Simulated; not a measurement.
All numbers below come from DFT PBE, scalar-relativistic, plane waves, PAW. All cells share a 420 eV cutoff and Γ-centred k meshes spaced at most about 0.3 Å⁻¹ (about 0.25 or finer for metals, 2π included). No spin polarisation.

All energies are static (0 K, no zero-point motion).

Compare these two cells of Al₃GaIr, each relaxed at this level.

A.

```xyz
5
Lattice="4.0500 -2.0411 0.0000 4.0500 2.0411 0.0000 -0.5417 0.0000 5.1178" Properties=species:S:1:pos:R:3 pbc="T T T"
Al    7.9277    0.0000    0.4013
Al    2.6795    0.0000    3.2270
Al    5.1530    0.0000    1.7028
Ga    5.1480    0.0000    4.2000
Ir    2.3157    0.0000    0.7045
```

B.

```xyz
5
Lattice="4.3287 0.0000 0.0000 -2.1643 3.7487 0.0000 0.0000 0.0000 5.1460" Properties=species:S:1:pos:R:3 pbc="T T T"
Al    0.0000    2.4992    4.6543
Al    2.1643    1.2496    1.9886
Al    0.0000    0.0000    3.3917
Ga    0.0000    0.0000    0.8819
Ir    2.1643    1.2496    4.5214
```

Question: Which form is favoured at zero pressure, and by what margin per atom?

Answer: A is lower, by 62 meV/atom. A has space group Cm (No. 8), 16.9 Å³/atom and no gap on its mesh; B has space group P3m1 (No. 156), 16.7 Å³/atom and no gap. Counting all near atoms (those within 1.25 times the shortest distance at each site; a plus sign parts nearer from farther groups; a slash parts the counts of unlike sites), A has Al 6+3/10/11, Ga 10, Ir 10 and B has Al 8/3+6/11, Ga 11, Ir 11. In A, around Al on its first site lie 3 Ir at 2.51–2.59 Å, 1 Ga at 2.60 Å, 2 Al at 2.74 Å, 2 Ga at 3.03 Å and 3 Al at 3.06–3.14 Å; Ga is surrounded by 6 Al at 2.50–2.76 Å, 2 Ir at 2.69 Å and 2 Al at 3.03 Å; Ir has 6 Al at 2.51–2.59 Å, 2 Ga at 2.69 Å, 1 Al at 2.75 Å and 1 Al at 3.01 Å; 2 more sites not described. In B, Al on its first site has 3 Ir at 2.50 Å, 3 Al at 2.80 Å and 3 Ga at 2.85 Å; Ga is surrounded by 8 Al at 2.51–2.85 Å and 3 Ir at 2.92 Å; Ir is surrounded by 8 Al at 2.50–2.74 Å and 3 Ga at 2.92 Å; 2 more sites not described. Origin: A, invented, then shaken at random and relaxed again; B, invented. Shaken at random and relaxed again, B falls into A, 62 meV/atom lower, so it is a saddle point or a shallow minimum.

These runs have no spin–orbit coupling, which can matter for Ir. Cells without such a test can be saddle points.
